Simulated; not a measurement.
## AlH3 with one atom moved: 27Al NMR of the central transition

Cell: a COD entry, relaxed with PBE at fixed cell and then changed (atom 7 (H) moved by 0.15 Å).

```cif
data_structure
_symmetry_space_group_name_H-M 'P 1'
_symmetry_Int_Tables_number 1
_cell_length_a 5.3806
_cell_length_b 7.3555
_cell_length_c 5.7751
_cell_angle_alpha 90.000
_cell_angle_beta 90.000
_cell_angle_gamma 90.000
_cell_volume 228.56
loop_
_atom_site_label
_atom_site_type_symbol
_atom_site_fract_x
_atom_site_fract_y
_atom_site_fract_z
_atom_site_occupancy
Al1 Al 0.00000 0.00000 0.50000 1
Al2 Al 0.50000 0.50000 0.00000 1
Al3 Al 0.78891 0.08648 0.00000 1
Al4 Al 0.21109 0.91352 0.00000 1
Al5 Al 0.28891 0.41352 0.50000 1
Al6 Al 0.71109 0.58648 0.50000 1
H7 H 0.00000 0.52039 0.50000 1
H8 H 0.50000 0.00000 0.00000 1
H9 H 0.79656 0.08611 0.29878 1
H10 H 0.20344 0.91389 0.29878 1
H11 H 0.29656 0.41389 0.20122 1
H12 H 0.70344 0.58611 0.20122 1
H13 H 0.20344 0.91389 0.70122 1
H14 H 0.79656 0.08611 0.70122 1
H15 H 0.70344 0.58611 0.79878 1
H16 H 0.29656 0.41389 0.79878 1
H17 H 0.10091 0.13939 0.00000 1
H18 H 0.89909 0.86061 0.00000 1
H19 H 0.60091 0.36061 0.50000 1
H20 H 0.39909 0.63939 0.50000 1
H21 H 0.67874 0.30249 0.00000 1
H22 H 0.32126 0.69751 0.00000 1
H23 H 0.17874 0.19751 0.50000 1
H24 H 0.82126 0.80249 0.50000 1
```

Atoms are numbered from 1 in the order listed; like atoms form one site, named after its first atom.

The numbers come from a DFT calculation (PBE, plane waves and PAW, scalar-relativistic, 420 eV cutoff, Γ-centred 5×4×5 k-points, Fermi–Dirac smearing 0.02 eV).

27Al has I = 5/2 and Q = 146.6 mb (Pyykkö 2018); at 14.1 T its Larmor frequency is ν₀ = 156.6 MHz. Only the quadrupole interaction is simulated: positions count from each site's isotropic chemical shift, and J coupling is left out, as are shift anisotropy and dipolar coupling, which fast spinning averages.

Task: Give C_Q, η, the quadrupolar product P_Q = |C_Q|(1 + η²/3)^½, the second-order isotropic shift and the breadth of the pattern (fast magic-angle spinning) for each Al site.

Result: 

```
site         first shell  C_Q (MHz)     η  P_Q (MHz)  δ_QIS (ppm)  breadth (kHz)
 Al1  6 H at 1.72–1.74 Å       3.33  0.06       3.33        -2.71          0.928
 Al2  6 H at 1.72–1.74 Å       3.35  0.07       3.36        -2.76          0.944
 Al3  6 H at 1.68–1.76 Å      -2.64  0.68       2.84        -1.97          0.711
 Al4  6 H at 1.68–1.76 Å      -2.69  0.71       2.91        -2.07          0.744
 Al5  6 H at 1.70–1.76 Å      -1.95  0.36       1.99       -0.969          0.350
 Al6  6 H at 1.63–1.76 Å      -4.63  0.39       4.75        -5.51           2.00
```

δ_QIS = −(ν_Q²/30ν₀²)[I(I+1) − 3/4](1 + η²/3) × 10⁶ ppm with ν_Q = 3|C_Q|/[2I(2I−1)]; it falls as 1/B₀² in ppm, and the breadth as 1/B₀ in kHz.

The atoms aren't relaxed after the move (largest force 0.8 eV/Å).

The run took 21 s of wall time (21 s of CPU time) and 0.56 GiB at its peak, on 1 thread of Intel Xeon Platinum 8488C (Sapphire Rapids) (x86_64; 4 cores open to the job, memory cap 3.0 GiB, no GPU), a shared host with a load of 0.4 a core.
